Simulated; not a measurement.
Relaxing an invented ZnSe₄ structure

Level of theory: DFT PBE, scalar-relativistic, plane waves, PAW. Cutoff 420 eV, Gaussian smearing, Γ-centred meshes. Cell and atoms relax first on a coarse mesh, the cell is then made exact in the group found at 0.06 to 0.08 Å, and last on a converged mesh; the steps can't lower the symmetry of their start. No spin polarisation.

The cell of ZnSe₄ is invented: random cell by space group and Wyckoff sites (Cmmm, No. 65). Lengths were set from tabulated atomic sizes, so they are only a guess.

```cif
data_structure
_symmetry_space_group_name_H-M 'Cmmm'
_symmetry_Int_Tables_number 65
_cell_length_a 6.0470
_cell_length_b 9.5383
_cell_length_c 4.9741
_cell_angle_alpha 90.000
_cell_angle_beta 90.000
_cell_angle_gamma 90.000
_cell_volume 286.90
loop_
_atom_site_label
_atom_site_type_symbol
_atom_site_symmetry_multiplicity
_atom_site_Wyckoff_symbol
_atom_site_fract_x
_atom_site_fract_y
_atom_site_fract_z
_atom_site_occupancy
Zn1 Zn 2 c 0.50000 0.00000 0.50000 1
Se1 Se 8 n 0.50000 0.75217 0.29129 1
```

Energies over the elements count from the elements' standard structures at the same level, with no fitted energy shifts.

Question: Describe the relaxed structure.

Answer: The symmetry stays Cmmm (No. 65). The volume per atom shrinks by 2.3 %, from 28.7 to 28.0 Å³. The shortest distance goes from 2.08 Å (Se–Se) to 2.29 Å (Se–Se). Conventional cell: a = 6.838 Å, b = 7.735 Å, c = 5.299 Å. Zn is surrounded by 4 Se at 2.53 Å; Se has 1 Se at 2.29 Å and 1 Zn at 2.53 Å.

```
CELL_PARAMETERS angstrom
3.41903 -3.86736 0.00000
3.41903 3.86736 0.00000
0.00000 0.00000 5.29863
ATOMIC_POSITIONS crystal
Zn 0.50000 0.50000 0.50000
Se 0.76304 0.23696 0.21633
Se 0.23696 0.76304 0.21633
Se 0.23696 0.76304 0.78367
Se 0.76304 0.23696 0.78367
```

Question: How does it come out in energy, and is it a metal?

Answer:

| Property | Result |
| --- | --- |
| Energy over the elements | +0.06 eV/atom |
| Gap on the 6×6×6 mesh of the 5-atom cell | 0 eV (a metal) |

It can't be a ground state, since the elements alone are lower.

The last run used Gaussian smearing of 0.10 eV. No dispersion correction is applied, so the spacing and binding between layers, chains or molecules are poorly described. The reference form of Se is held partly by dispersion forces, which this level lacks. A structure relaxed within its symmetry needn't be a true minimum. Another cell of the same search, in C2, lies 172 meV/atom lower, so this cell isn't the stable form at this level.

Time and hardware: 5 of the runs behind this (PBE cell relaxation; inputs of 5 atoms) took 41 s to 5.7 min of wall time each (median 64 s), on one thread of Intel Xeon at 2.7 GHz. Launch command: `dft run input.yaml --threads 1 --pin off --max-ram 2560MiB --backend cpu --events-out ev --progress --plain --runs-dir out`. The hosts were shared, and the program was a development build.
